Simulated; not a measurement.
## Kick test of a cell of CuO

The structure comes from a generated guess, relaxed at this level; another structure or a mixture of phases may lie lower.

All numbers below come from DFT PBE, scalar-relativistic, plane waves, PAW. Settings: cutoff 420 eV, Γ-centred mesh 12×12×1 on the computed 4-atom cell, Gaussian smearing of 0.10 eV; no spin polarisation.

The cell below (4 atoms, layer group p4/nmm (No. 64)) is relaxed within its symmetry. The sheet is periodic along a and b; c holds vacuum.

```
CELL_PARAMETERS angstrom
3.86103 0.00000 0.00000
0.00000 3.86169 0.00000
0.00000 0.00000 28.99365
ATOMIC_POSITIONS crystal
Cu 0.50000 0.77199 0.30186
Cu 0.00000 0.27199 0.28448
O 0.00000 0.77199 0.29316
O 0.50000 0.27199 0.29317
```

For the test a repeat of it with 8 atoms (edges 7.72, 3.86 Å) was strained at random (σ = 1.5 % a component), the atoms were moved at random (σ = 0.10 Å), and all was relaxed again on a coarse 4×6×1 mesh (in the run’s order of axes) with 0.20 eV smearing, with no symmetry imposed.

No Hubbard U is applied to the open shell of Cu.

Problem. Is the structure stable against such a distortion?

Solution. It returns, within 2 meV/atom of the unmoved cell on that mesh and with the same symmetry when read at 0.1 Å (Pmmn at 0.01 Å, so small strains and shifts remain). So it is stable against the distortions that fit this cell and that this random move excites. Modes that don't fit the cell aren't tested.

Wall times, where recorded: PBE single point (8 atoms), 24 s; PBE cell relaxation (2 runs, 4 to 8 atoms), 3.4 to 7.7 min each. They ran on one thread of Intel Xeon 6975P-C (Granite Rapids). Launch command: `dft run input.yaml --threads 1 --pin off --max-ram 2560MiB --backend cpu --events-out ev --progress --plain --runs-dir out`. This isn't a like-for-like benchmark. The hosts were shared, and the program was a development build.
